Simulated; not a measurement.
Relaxed sheet of Ta2NF2 (a trial structure of the M2XT2 fcc type):

```xyz
5
Lattice="3.2804 0.0000 0.0000 -1.6402 2.8409 0.0000 0.0000 0.0000 34.0000" Properties=species:S:1:pos:R:3 pbc="T T F"
Ta    0.0000    1.8939   17.9948
Ta    1.6402    0.9470   16.0052
N     0.0000    0.0000   17.0000
F     1.6402    0.9470   19.3320
F     0.0000    1.8939   14.6680
```

The calculation used an electronic-structure code, DFT PBE+D3(BJ), scalar-relativistic, plane waves, PAW. Plane waves to 420 eV, a k mesh through Γ of 12×12×1 on the computed 5-atom cell and Gaussian smearing (0.10 eV); no spin polarisation. The sheet is isolated along c (Coulomb cut-off).

Atoms relax at each strain; stress is positive in compression. Unstrained: gap none (metal or semimetal), thickness 4.664 Å.

Task: Which strain in the plane gives ΔE (meV/cell) = 50.1, σxx (N/m) = 4.74, σyy (N/m) = 4.74?

Result: Biaxial strain of -2 %. Stress that grows in proportion gives ΔE = ½σεA, with A = 9.32 Å² unstrained and both stresses added, so ε is about -1.8 %; positive stress means squeezing. The gap is then none (metal or semimetal).

Spin-orbit coupling is left out, which matters for the bands of heavy elements. Spin polarisation was left out, and a magnetic state may lie lower.

Wall-clock times with 5 atoms in the input, where recorded: PBE+D3(BJ) relaxation (5 runs), 45 to 76 s each on one thread (processor not recorded); PBE+D3(BJ) cell relaxation, 1.8 min on 2 threads of Arm Neoverse N1. Each time covers all that its run computed. Some hosts were shared, so the times are rough. The program was a development build.
